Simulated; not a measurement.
Trial structure of Cd3HgS4, not yet relaxed:

```xyz
8
Lattice="-2.8918 2.8918 5.7836 2.8918 -2.8918 5.7836 2.8918 2.8918 -5.7836" Properties=species:S:1:pos:R:3 pbc="T T T"
Cd    0.0000    0.0000    0.0000
Cd    2.8918    0.0000    2.8918
Cd    0.0000    2.8918    2.8918
Hg    0.0000    0.0000    5.7836
S     1.4459    1.4459    7.2296
S     1.4459    1.4459    1.4459
S     1.4459   -1.4459    4.3377
S    -1.4459    1.4459    4.3377
```

Theory: DFT PBE, scalar-relativistic, plane waves, PAW. Cutoff 420 eV; k points 4×4×4 on the computed 8-atom cell (Γ-centred); Gaussian smearing, width 0.10 eV; no spin polarisation.

Energies over the elements count from the elements' standard structures at the same level, with no fitted energy shifts. The references include crystalline Hg.

Question: How far from equilibrium is it?

Answer: The pressure is 5.2 GPa (the mean over three directions, positive in compression), the largest force is 0.20 eV/Å, and the energy is −0.50 eV/atom against the elements. The shortest distance is 2.50 Å.

Question: Is it a good guess?

Answer: A fair one: relaxing gains about 0.03 eV/atom in 6 ionic steps and ends at −0.530 eV/atom on the finer mesh. The symmetry stays I-42m (No. 121). The volume per atom grows by 8.5 %, from 24.2 to 26.2 Å³. The shortest distance goes from 2.50 Å (Cd–S and Hg–S) to 2.57 Å (Cd–S). Conventional cell: a = 5.942 Å, c = 11.885 Å. Cd on a site of symmetry -42m is surrounded by 4 S at 2.57 Å; Hg is surrounded by 4 S at 2.59 Å; S is surrounded by 3 Cd at 2.57 Å and 1 Hg at 2.59 Å; 1 more site not described.

The last run used a 6×6×6 mesh for its 8-atom cell and Gaussian smearing of 0.02 eV. Spin–orbit coupling, which can matter for Hg, is left out. The reference form of S is held partly by dispersion forces, which this level lacks. The relaxation can't lower the symmetry of the start, and the grade says only how near the guess is to its own end. A structure relaxed within its symmetry needn't be a true minimum.

Wall-clock times with 8 atoms in the input, where recorded: PBE single point, 14 s; PBE cell relaxation (2 runs), 42 s to 1.8 min each. They ran on one thread of Intel Xeon Platinum 8259CL (Skylake/Cascade Lake). Launch command: `dft run input.yaml --threads 1 --pin off --max-ram 2560MiB --backend cpu --events-out ev --progress --plain --runs-dir out`. Each time covers all that its run computed. The hosts were shared with other jobs. The program was a development build.
